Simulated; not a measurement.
## Levels of theory for CaMgF4 (fluorite sites, R-3m)

All numbers come from a plane-wave code. (Calculated; spin-unpolarised; the phase may be known or hypothetical.)

Structure: a 6-atom cell of CaMgF4 built on the fluorite structure (relaxed group R-3m), at its r2SCAN minimum. The symmetry is R-3m (No. 166, trigonal); a = 3.712 Å, c = 17.592 Å in the conventional setting, 11.66 Å³ an atom. Mg is surrounded by 8 F at 2.07–2.23 Å; F is surrounded by 1 Mg at 2.07 Å and 3 Ca at 2.31 Å; F is surrounded by 3 Mg at 2.23 Å and 1 Ca at 2.32 Å; Ca is surrounded by 8 F at 2.31–2.32 Å.

```cif
data_structure
_symmetry_space_group_name_H-M 'P 1'
_symmetry_Int_Tables_number 1
_cell_length_a 6.2433
_cell_length_b 6.2433
_cell_length_c 6.2433
_cell_angle_alpha 34.588
_cell_angle_beta 34.588
_cell_angle_gamma 34.588
_cell_volume 69.97
loop_
_atom_site_label
_atom_site_type_symbol
_atom_site_fract_x
_atom_site_fract_y
_atom_site_fract_z
_atom_site_occupancy
Mg1 Mg 0.00000 0.00000 0.00000 1
F1 F 0.11762 0.11762 0.11762 1
F2 F 0.36817 0.36817 0.36817 1
Ca1 Ca 0.50000 0.50000 0.50000 1
F3 F 0.63183 0.63183 0.63183 1
F4 F 0.88238 0.88238 0.88238 1
```

Relaxed lattice by functional, symmetry kept:
```tsv
functional	k mesh	a (Å)	c (Å)	volume (Å³/atom)
PBE	8×8×8	3.768	17.816	12.17
r2SCAN	8×8×8	3.712	17.592	11.66
PBEsol	8×8×8	3.707	17.613	11.65
```

Band edges at fixed r2SCAN geometry:

| level | k mesh | gap (eV) | kind | edges | least direct gap (eV) |
| --- | --- | --- | --- | --- | --- |
| PBE | 8×8×8 | 6.58 | indirect | F → Γ | 7.08 |
| r2SCAN | 8×8×8 | 7.33 | indirect | F → Γ | 7.84 |
| HSE06 | 4×4×4 | 8.70 | indirect | F → Γ | 9.23 |
| PBE0 | 4×4×4 | 9.47 | indirect | F → Γ | 9.99 |

PBE: smearing of 0.02 eV; the others have fixed occupations.
Wave cutoffs: 420 eV, 500 eV (r2SCAN).

With HSE06 the valence top lies at F and the conduction bottom at Γ, 8.70 eV higher; the smallest vertical gap, at Γ, is 9.23 eV. With r2SCAN, at Γ the top three valence levels group as 2+1 from the top, spread over 108 meV.

r2SCAN covers 36 % of the step from PBE to HSE06. All these functionals give a gap of the same kind, indirect.

On the PBEsol cell (a = 3.707 Å, c = 17.613 Å), with PBEsol: All optical modes at Γ are real, from 115 to 394 cm⁻¹ without the longitudinal term; this says nothing of other wave vectors. With the long-range field the highest mode reaches 526 cm⁻¹. The electronic dielectric tensor ε∞ is 2.27 along x and y, 2.29 along z. With the ions relaxed, ε⁰ is 19.6 along x and y, 7.5 along z. Born charges, averaged over directions: Mg +2.16, F -1.15 to -1.11, Ca +2.36 e. The program notes that the ground state's band table doesn't vouch for all the bands that the response reads.

The meshes of the hybrids are coarse, so their gaps aren't converged to the digits shown.

The splittings at Γ are without spin-orbit coupling, which regroups them where it is of like size or larger.

Run times: 8 timed runs behind this needed 4.2 to 65 s of wall time each (median 20 s), on 2 threads of AMD EPYC 7R13 (Zen 3), plus one NVIDIA H100 GPU for 3 of the runs. Among them: PBE band structure (6 atoms), 4.2 s on 2 threads; r2SCAN single point (6 atoms), 6.5 s on 2 threads; PBE relaxation (6 atoms), 18 s on 2 threads; r2SCAN relaxation (6 atoms), 23 s on 2 threads; PBE0 single point (6 atoms), 60 s on one NVIDIA H100 GPU, with 2 threads; PBEsol phonon run, 65 s on one NVIDIA H100 GPU, with 2 threads. Each time covers all that its run computed. The hosts were shared with other jobs. The program was a development build.
